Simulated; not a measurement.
Computed with DFT PBE, scalar-relativistic, plane waves, PAW. All cells share a 420 eV cutoff and Γ-centred k meshes spaced about 0.3 Å⁻¹ or finer (0.25 for metals, 2π included). No spin polarisation.

All energies are static (0 K, no zero-point motion).

Two relaxed structures of TeO₄:

A.

```
CELL_PARAMETERS angstrom
2.76646 -2.73160 0.00000
2.76646 2.73160 0.00000
-1.01263 0.00000 4.77483
ATOMIC_POSITIONS crystal
Te 0.00000 0.00000 0.00000
O 0.10174 0.10174 0.43868
O 0.89826 0.89826 0.56132
O 0.50000 0.00000 0.00000
O 0.00000 0.50000 0.00000
```

B.

```
CELL_PARAMETERS angstrom
5.61914 0.00000 0.00000
0.00000 7.26712 0.00000
-1.49408 0.00000 5.09243
ATOMIC_POSITIONS crystal
Te 0.00000 0.10121 0.25000
Te 0.00000 0.89879 0.75000
O 0.21358 0.06469 0.01182
O 0.78641 0.06469 0.48818
O 0.78641 0.93531 0.98818
O 0.21358 0.93531 0.51182
O 0.86953 0.34141 0.13525
O 0.13047 0.34141 0.36475
O 0.13047 0.65859 0.86475
O 0.86953 0.65859 0.63525
```

Question: Which is lower in energy, and by how much?

Answer: A is lower, by 111 meV/atom. A has space group C2/m (No. 12), 14.4 Å³/atom and no gap on its mesh; B has space group P2/c (No. 13), 20.8 Å³/atom and a gap of 1.08 eV. A holds O–O pairs (shortest 1.38 Å, as in superoxide); B holds Te–Te chains (shortest 3.03 Å). In A, Te is surrounded by 4 O at 1.94 Å and 2 O at 2.10 Å; O on a site of symmetry m has 1 O at 1.38 Å and 1 Te at 2.10 Å; O on a site of symmetry -1 is surrounded by 2 Te at 1.94 Å. In B, Te is surrounded by 6 O at 1.92–1.99 Å and 2 Te at 3.03 Å; O on its first site is surrounded by 2 Te at 1.97–1.99 Å; around O on its second site lie 1 O at 1.62 Å and 1 Te at 1.92 Å. Both come from trial cells of a structure search.

Weakly bound directions are ill-defined at this level, which has no dispersion term (P2/c), and this can change margins and order among such cells. Spin–orbit coupling, which can matter for Te, is left out. Kohn–Sham gaps at this level usually fall short of measured ones. The missing spin–orbit coupling can work the other way here. A has imaginary phonons (to 136i cm⁻¹), so it is a saddle point at this level. A kick in its own cell came back all the same. Other cells relaxed within their symmetry can be saddle points.

Wall-clock times, where recorded: PBE cell relaxation (2 runs, 5 to 10 atoms), 68 to 93 s each on one thread; PBE phonon run, 14 min on 3 threads. They ran on AMD EPYC 7R43 (Zen 3). Launch command of the longest: `dft run input.yaml --threads 3 --pin off --max-ram 7680MiB --backend cpu --events-out ev --progress --plain --runs-dir out`. Each time covers all that its run computed. The hosts were shared with other jobs. The program was a development build.
